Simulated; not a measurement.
# Si on Mg(0001): change of the work function, part 2 of 4

Aim: the work function of Mg(0001) at several coverages of Si (fcc site), and the dipole that each adsorbate carries.

Plane-wave DFT, PBE, built-in PAW.

So far, work function, upper face (eV): step 2 (the clean slab) 3.79.

**3. Adsorbate added, k-mesh 4×4×1, coverage 0.111 ML**

System of this step: Si/Mg(0001). The cell holds 37 atoms: 36 Mg and 1 Si. Its edges and angles: a = 9.630 Å, b = 9.630 Å, c = 27.666 Å, α = 90.0°, β = 90.0°, γ = 60.0°. Vacuum lies along c.

The clean slab as it ended is repeated in the plane and the adsorbate is set on one face; the cell's size fixes the coverage, and the k-mesh shrinks with it to keep the sampling density about even. Adsorbate and upper layers relax, since the dipole depends on the height.

File input.yaml:

```yaml
crystal:
  lattice:
    - [9.6299999999, 0.0, 0.0]
    - [4.815, 8.3398246384, 0.0]
    - [0.0, 0.0, 27.6655082861]
  atoms:
    - { symbol: Mg, position: [0.2222222222, 0.2222222222, 0.3253148255] }
    - { symbol: Mg, position: [0.0, 0.0, 0.4195303364] }
    - { symbol: Mg, position: [0.2222222222, 0.2222222222, 0.5139301013] }
    - { symbol: Mg, position: [0.0, 0.0, 0.6089982737] }
    - { symbol: Mg, position: [0.2222222222, 0.5555555556, 0.3253148255] }
    - { symbol: Mg, position: [0.0, 0.3333333333, 0.4195303364] }
    - { symbol: Mg, position: [0.2222222222, 0.5555555556, 0.5139301013] }
    - { symbol: Mg, position: [0.0, 0.3333333333, 0.6089982737] }
    - { symbol: Mg, position: [0.2222222222, 0.8888888889, 0.3253148255] }
    - { symbol: Mg, position: [0.0, 0.6666666667, 0.4195303364] }
    - { symbol: Mg, position: [0.2222222222, 0.8888888889, 0.5139301013] }
    - { symbol: Mg, position: [0.0, 0.6666666667, 0.6089982737] }
    - { symbol: Mg, position: [0.5555555556, 0.2222222222, 0.3253148255] }
    - { symbol: Mg, position: [0.3333333333, 0.0, 0.4195303364] }
    - { symbol: Mg, position: [0.5555555556, 0.2222222222, 0.5139301013] }
    - { symbol: Mg, position: [0.3333333333, 0.0, 0.6089982737] }
    - { symbol: Mg, position: [0.5555555556, 0.5555555556, 0.3253148255] }
    - { symbol: Mg, position: [0.3333333333, 0.3333333333, 0.4195303364] }
    - { symbol: Mg, position: [0.5555555556, 0.5555555556, 0.5139301013] }
    - { symbol: Mg, position: [0.3333333333, 0.3333333333, 0.6089982737] }
    - { symbol: Mg, position: [0.5555555556, 0.8888888889, 0.3253148255] }
    - { symbol: Mg, position: [0.3333333333, 0.6666666667, 0.4195303364] }
    - { symbol: Mg, position: [0.5555555556, 0.8888888889, 0.5139301013] }
    - { symbol: Mg, position: [0.3333333333, 0.6666666667, 0.6089982737] }
    - { symbol: Mg, position: [0.8888888889, 0.2222222222, 0.3253148255] }
    - { symbol: Mg, position: [0.6666666667, 0.0, 0.4195303364] }
    - { symbol: Mg, position: [0.8888888889, 0.2222222222, 0.5139301013] }
    - { symbol: Mg, position: [0.6666666667, 0.0, 0.6089982737] }
    - { symbol: Mg, position: [0.8888888889, 0.5555555556, 0.3253148255] }
    - { symbol: Mg, position: [0.6666666667, 0.3333333333, 0.4195303364] }
    - { symbol: Mg, position: [0.8888888889, 0.5555555556, 0.5139301013] }
    - { symbol: Mg, position: [0.6666666667, 0.3333333333, 0.6089982737] }
    - { symbol: Mg, position: [0.8888888889, 0.8888888889, 0.3253148255] }
    - { symbol: Mg, position: [0.6666666667, 0.6666666667, 0.4195303364] }
    - { symbol: Mg, position: [0.8888888889, 0.8888888889, 0.5139301013] }
    - { symbol: Mg, position: [0.6666666667, 0.6666666667, 0.6089982737] }
    - { symbol: Si, position: [0.1111111111, 0.1111111111, 0.6746851745] }
kpoints:
  mp_grid: { grid: [4, 4, 1] }
hamiltonian:
  xc: pbe
scf:
  occupations: { method: fermi_dirac, width: 0.1 }
  convergence: { dr2_threshold: 1.0e-08 }
efield:
  axis: 3
  dipole_correction: true
  ramp_position: 0.97
  ramp_width: 0.06
relax:
  f_tol: 0.02
  max_steps: 60
  constraints:
    - { sites: [0, 1, 4, 5, 8, 9, 12, 13, 16, 17, 20, 21, 24, 25, 28, 29, 32, 33] }
output:
  write_potential: true
  write_density: true
  volumetric_format: npy
```

On the command line:

```sh
$ dft run input.yaml --threads 4 --pin off --max-ram 16384MiB --backend cpu --events-out ev --progress --plain --runs-dir out
```

Numbers of over 12 decimals in the logs are rounded to 6 here.

Output:

```text
[...]
Crystal: 37 atoms, lattice volume = 2221.886 Å³
Basis set: ecut = 420 eV, 43263 PW (Γ), exchange–correlation on 144×144×384 points (8 copies of the dense FFT grid, shifted against one another)
Bands: 219, of which v1, the nominal top of the filled ones, is band 182 counted from 1 (181 counted from 0)
Symmetry: 6 space group operations
[...]
k-points: 4 of 16 (time reversal used)
[...]
SCF iter   1: F=—  HF=-69885.940383 eV  |F-HF|=—  |Δ(HF+E_count)|=         —  Δρ=8.64e-4  dr2=2.29e-1  ethr=1.77e-3  p=-0.263 e·Å  D=-2.14e-2 V/Å  ΔV_dip=0.59 eV  dr2_dipole=7.72e-2  V_vac-E_F(+/−)=4.35/3.76 eV  ⟨swp⟩=16.5  Hψ=5280  notcnv=0  defer=7
[...]
SCF iter   7: F=-69885.931301 eV  HF=-69885.931301 eV  |F-HF|=6.17e-9  |Δ(HF+E_count)|=   1.48e-7  Δρ=4.01e-7  dr2=7.74e-9  ethr=2.75e-12  p=-0.242 e·Å  D=-1.97e-2 V/Å  ΔV_dip=0.55 eV  dr2_dipole=2.49e-10  V_vac-E_F(+/−)=4.32/3.77 eV  ⟨swp⟩=10.2  Hψ=5053  notcnv=0
SCF 1 converged in 7 iterations: F = -69885.931301 eV  dr2 = 7.74e-9
[...]
relax step   1: F+E_penalty+E_count = -69885.93130143 eV  Δ(F+E_penalty+E_count) = +0.000e0 eV  max|allowed force component| = 3.358e-1 eV/Å  Δτ_max = 0.0000 Å  (7 SCF iters, accepted)
[...]
SCF iter   7: F=-69885.964160 eV  HF=-69885.964160 eV  |F-HF|=4.03e-9  |Δ(HF+E_count)|=   4.86e-8  Δρ=2.60e-7  dr2=2.01e-9  ethr=2.75e-12  p=-0.237 e·Å  D=-1.93e-2 V/Å  ΔV_dip=0.53 eV  dr2_dipole=8.96e-12  V_vac-E_F(+/−)=4.30/3.77 eV  ⟨swp⟩=9.8  Hψ=4941  notcnv=0
SCF 2 converged in 7 iterations: F = -69885.964160 eV  dr2 = 2.01e-9
relax step   2: F+E_penalty+E_count = -69885.96416015 eV  Δ(F+E_penalty+E_count) = -3.286e-2 eV  max|allowed force component| = 4.938e-2 eV/Å  Δτ_max = 0.0511 Å  (7 SCF iters, accepted)
SCF iter   1: F=—  HF=-69885.966971 eV  |F-HF|=—  |Δ(HF+E_count)|=         —  Δρ=2.05e-4  dr2=7.93e-3  ethr=4.79e-5  p=-0.237 e·Å  D=-1.93e-2 V/Å  ΔV_dip=0.53 eV  dr2_dipole=2.62e-3  V_vac-E_F(+/−)=4.30/3.77 eV  ⟨swp⟩=3.8  Hψ=1617  notcnv=0  defer=10
[...]
SCF iter   6: F=-69885.966977 eV  HF=-69885.966977 eV  |F-HF|=2.43e-8  |Δ(HF+E_count)|=   3.59e-7  Δρ=4.11e-7  dr2=7.67e-9  ethr=2.75e-12  p=-0.233 e·Å  D=-1.90e-2 V/Å  ΔV_dip=0.53 eV  dr2_dipole=1.24e-9  V_vac-E_F(+/−)=4.30/3.77 eV  ⟨swp⟩=8.0  Hψ=5159  notcnv=0
SCF 3 converged in 6 iterations: F = -69885.966977 eV  dr2 = 7.67e-9
relax step   3: F+E_penalty+E_count = -69885.96697682 eV  Δ(F+E_penalty+E_count) = -2.817e-3 eV  max|allowed force component| = 9.497e-3 eV/Å  Δτ_max = 0.0231 Å  (6 SCF iters, accepted)
NSCF: frozen V_eff on 4 k-points
[...]
SCF converged after 6 iterations
Free energy (F): -69885.966977 eV
[...]
Internal energy: -69885.332267 eV  (E = F + TS)
E sigma→0 (E₀):  -69885.649622 eV
Entropy (-TS):   -0.634710 eV (-17.154 meV/atom)
Fermi energy:    -0.293712 eV
Dipole field:    D = -0.019023 V/Å  (p = -0.233576 e·Å, saw-weighted, corrected)
Work function:   Φ+ = 4.2958 eV   Φ− = 3.7695 eV
[...]
--- Forces (eV/Å), atoms counted from 1 ---
  atom   1  Mg    -0.00411098    -0.00237348    -0.04898703
  atom   2  Mg    -0.01422567    -0.00821319     0.03724364
  atom   3  Mg    -0.00025788    -0.00014889    -0.00077823
  atom   4  Mg     0.00348327     0.00201107    -0.00274669
  atom   5  Mg    -0.01561208     0.00901364    -0.00737149
  atom   6  Mg     0.00000000     0.01642639     0.03724364
  atom   7  Mg    -0.00023104     0.00013339    -0.00048901
  atom   8  Mg    -0.00000000    -0.00402213    -0.00274669
  atom   9  Mg     0.00000000     0.00474695    -0.04898703
  atom  10  Mg     0.02903221    -0.01676176     0.04171642
  atom  11  Mg     0.00000000     0.00029777    -0.00077823
  atom  12  Mg     0.00108996    -0.00062929    -0.00124133
  atom  13  Mg    -0.00000000    -0.01802728    -0.00737149
  atom  14  Mg     0.01422567    -0.00821319     0.03724364
  atom  15  Mg    -0.00000000    -0.00026678    -0.00048901
  atom  16  Mg    -0.00348327     0.00201107    -0.00274669
  atom  17  Mg     0.01561208     0.00901364    -0.00737149
  atom  18  Mg     0.03059814     0.01766585     0.01616851
  atom  19  Mg     0.00023104     0.00013339    -0.00048901
  atom  20  Mg    -0.00457056    -0.00263881     0.00949727
  atom  21  Mg     0.01470582    -0.00849041    -0.03948632
  atom  22  Mg    -0.00000000    -0.03533169     0.01616851
  atom  23  Mg     0.00045482    -0.00026259    -0.00147436
  atom  24  Mg     0.00000000     0.00527763     0.00949727
  atom  25  Mg     0.00411098    -0.00237348    -0.04898703
  atom  26  Mg     0.00000000     0.03352351     0.04171642
  atom  27  Mg     0.00025788    -0.00014889    -0.00077823
  atom  28  Mg     0.00000000     0.00125857    -0.00124133
  atom  29  Mg     0.00000000     0.01698082    -0.03948632
  atom  30  Mg    -0.03059814     0.01766585     0.01616851
  atom  31  Mg     0.00000000     0.00052518    -0.00147436
  atom  32  Mg     0.00457056    -0.00263881     0.00949727
  atom  33  Mg    -0.01470582    -0.00849041    -0.03948632
  atom  34  Mg    -0.02903221    -0.01676176     0.04171642
  atom  35  Mg    -0.00045482    -0.00026259    -0.00147436
  atom  36  Mg    -0.00108996    -0.00062929    -0.00124133
  atom  37  Si     0.00000000    -0.00000000    -0.00615299
  max |Σ_I F_I| component: 1.14e-6 eV/Å
--- Band table (eV) ---
  k-point 0: bands = [... 178 lower, -0.5863, -0.5863, -0.2471, -0.2471, -0.0486, 0.0862, 0.0862, 0.0939, ... 33 higher]
  k-point 1: bands = [... 178 lower, -0.4792, -0.4566, -0.3818, -0.2527, -0.1278, -0.0019, 0.1242, 0.2156, ... 33 higher]
  k-point 2: bands = [... 178 lower, -0.5797, -0.4634, -0.3858, -0.2227, -0.1912, -0.1361, -0.1258, -0.0987, ... 33 higher]
  k-point 3: bands = [... 178 lower, -0.8437, -0.8042, -0.6630, -0.4507, -0.4482, -0.2917, -0.2162, 0.0149, ... 33 higher]
--- Relaxed structure (3 steps of the walk, 3 accepted, 0 SCFs on fresh bases) ---
  F+E_penalty+E_count = -69885.96697682 eV   max|allowed force component| = 9.497e-3 eV/Å
  atoms:
    - { symbol: Mg, position: [0.222222, 0.222222, 0.325315] }
    - { symbol: Mg, position: [1.1111101403313755e-11, 1.1111101403313757e-11, 0.419530] }
    - { symbol: Mg, position: [0.222829, 0.222829, 0.513273] }
    - { symbol: Mg, position: [-0.00375365, -0.00375365, 0.608334] }
    - { symbol: Mg, position: [0.222222, 0.555556, 0.325315] }
    - { symbol: Mg, position: [1.1111056519297335e-11, 0.333333, 0.419530] }
    - { symbol: Mg, position: [0.222814, 0.555260, 0.514320] }
    - { symbol: Mg, position: [-0.00375365, 0.340841, 0.608334] }
    - { symbol: Mg, position: [0.222222, 0.888889, 0.325315] }
    - { symbol: Mg, position: [-2.2222279572048365e-11, 0.666667, 0.419530] }
    - { symbol: Mg, position: [0.222829, 0.887676, 0.513273] }
    - { symbol: Mg, position: [-0.00162324, 0.667478, 0.607819] }
    - { symbol: Mg, position: [0.555556, 0.222222, 0.325315] }
    - { symbol: Mg, position: [0.333333, 1.1111101403313757e-11, 0.419530] }
    - { symbol: Mg, position: [0.555260, 0.222814, 0.514320] }
    - { symbol: Mg, position: [0.340841, -0.00375365, 0.608334] }
    - { symbol: Mg, position: [0.555556, 0.555556, 0.325315] }
    - { symbol: Mg, position: [0.333333, 0.333333, 0.419530] }
    - { symbol: Mg, position: [0.555260, 0.555260, 0.514320] }
    - { symbol: Mg, position: [0.333383, 0.333383, 0.610684] }
    - { symbol: Mg, position: [0.555556, 0.888889, 0.325315] }
    - { symbol: Mg, position: [0.333333, 0.666667, 0.419530] }
    - { symbol: Mg, position: [0.554962, 0.889186, 0.513527] }
    - { symbol: Mg, position: [0.333383, 0.666568, 0.610684] }
    - { symbol: Mg, position: [0.888889, 0.222222, 0.325315] }
    - { symbol: Mg, position: [0.666667, -2.2222234688031943e-11, 0.419530] }
    - { symbol: Mg, position: [0.887676, 0.222829, 0.513273] }
    - { symbol: Mg, position: [0.667478, -0.00162324, 0.607819] }
    - { symbol: Mg, position: [0.888889, 0.555556, 0.325315] }
    - { symbol: Mg, position: [0.666667, 0.333333, 0.419530] }
    - { symbol: Mg, position: [0.889186, 0.554962, 0.513527] }
    - { symbol: Mg, position: [0.666568, 0.333383, 0.610684] }
    - { symbol: Mg, position: [0.888889, 0.888889, 0.325315] }
    - { symbol: Mg, position: [0.666667, 0.666667, 0.419530] }
    - { symbol: Mg, position: [0.889186, 0.889186, 0.513527] }
    - { symbol: Mg, position: [0.667478, 0.667478, 0.607819] }
    - { symbol: Si, position: [0.111111, 0.111111, 0.674138] }
```

Run time: 3.2 min. Hardware: 4 threads of Arm Neoverse V1, shared host; peak memory 7.8 GiB; 10 min of CPU time.

Step by step:

```tsv
step	energy less that of the first step (eV)	largest force component (eV/Å)
1	0.0000	0.3358
2	-0.0329	0.0494
3	-0.0357	0.0095
```

The run keeps the 6 symmetry operations that it works with, so distortions that break them were not tested.

The atoms that moved most (Å):

```tsv
atom	dx	dy	dz	length
Mg4	-0.054	-0.031	-0.018	0.065
Mg16	0.054	-0.031	-0.018	0.065
Mg8	0.000	0.063	-0.018	0.065
Mg32	-0.001	0.000	0.047	0.047
Mg24	0.000	-0.001	0.047	0.047
Mg20	0.001	0.000	0.047	0.047
Mg36	0.012	0.007	-0.033	0.035
Mg28	0.000	-0.014	-0.033	0.035
```

Final coordinates:

```
Mg Si
1.0
     9.63000    0.00000    0.00000
     4.81500    8.33982    0.00000
     0.00000    0.00000   27.66551
Mg Si
36 1
Direct
  0.22222 0.22222 0.32531
  0.00000 0.00000 0.41953
  0.22283 0.22283 0.51327
  0.99625 0.99625 0.60833
  0.22222 0.55556 0.32531
  0.00000 0.33333 0.41953
  0.22281 0.55526 0.51432
  0.99625 0.34084 0.60833
  0.22222 0.88889 0.32531
  0.00000 0.66667 0.41953
  0.22283 0.88768 0.51327
  0.99838 0.66748 0.60782
  0.55556 0.22222 0.32531
  0.33333 0.00000 0.41953
  0.55526 0.22281 0.51432
  0.34084 0.99625 0.60833
  0.55556 0.55556 0.32531
  0.33333 0.33333 0.41953
  0.55526 0.55526 0.51432
  0.33338 0.33338 0.61068
  0.55556 0.88889 0.32531
  0.33333 0.66667 0.41953
  0.55496 0.88919 0.51353
  0.33338 0.66657 0.61068
  0.88889 0.22222 0.32531
  0.66667 0.00000 0.41953
  0.88768 0.22283 0.51327
  0.66748 0.99838 0.60782
  0.88889 0.55556 0.32531
  0.66667 0.33333 0.41953
  0.88919 0.55496 0.51353
  0.66657 0.33338 0.61068
  0.88889 0.88889 0.32531
  0.66667 0.66667 0.41953
  0.88919 0.88919 0.51353
  0.66748 0.66748 0.60782
  0.11111 0.11111 0.67414
```

Numbers from this step:

| Property | Result |
| --- | --- |
| energy at zero smearing | -69885.6496 eV |
| work function, upper face | 4.296 eV |
| work function, lower face | 3.769 eV |
| dipole along the normal | -0.2336 e·Å |
| step between the vacuum levels | 0.5263 eV |

Running mean over 2.60652 Å of the planar mean; the ramp of the sawtooth is left out. Table of electron's electrostatic potential energy less the Fermi level by z:

z (Å), electron's electrostatic potential energy less the Fermi level (eV) and a bar from the least value:
```
        4       3.77 ############################
        5       3.75 ############################
        6       3.62 ############################
        7       2.58 ########################
        8      -2.09 #######
        9      -4.02 
       10      -4.04 
       11      -4.01 
       12      -4.01 
       13      -4.02 
       14      -4.01 
       15      -3.95 
       16      -3.95 
       17      -4.07 
       18      -1.86 ########
       19       2.41 #######################
       20       3.69 ############################
       21       4.23 ##############################
       22       4.29 ##############################
       23       4.30 ##############################
       24       4.30 ##############################
```

The relaxation took 3 steps and lowered the energy by 0.036 eV; the largest force on the free atoms ends at 0.0095 eV/Å.

The covered face has 4.30 eV, +0.51 eV against the clean one; the bare back face has moved by -0.02 eV, a measure of how thin the slab is.

(Continued in part 3 of 4.)

[Logs are printed without paths, hosts, clocks, repeated set-up lines and the standing remarks that a program may print on its own settings, such as how far it seeks lower states.]

[Hosts, paths, dates, database ids (printed as entryN), source tags and the programs' standing remarks are cut or masked in the printed files.]

[Maps of the electrostatic potential energy from the program leave out the sawtooth potential of an applied field or a dipole correction, so their vacuum need not be flat; planar profiles and work functions include it.]
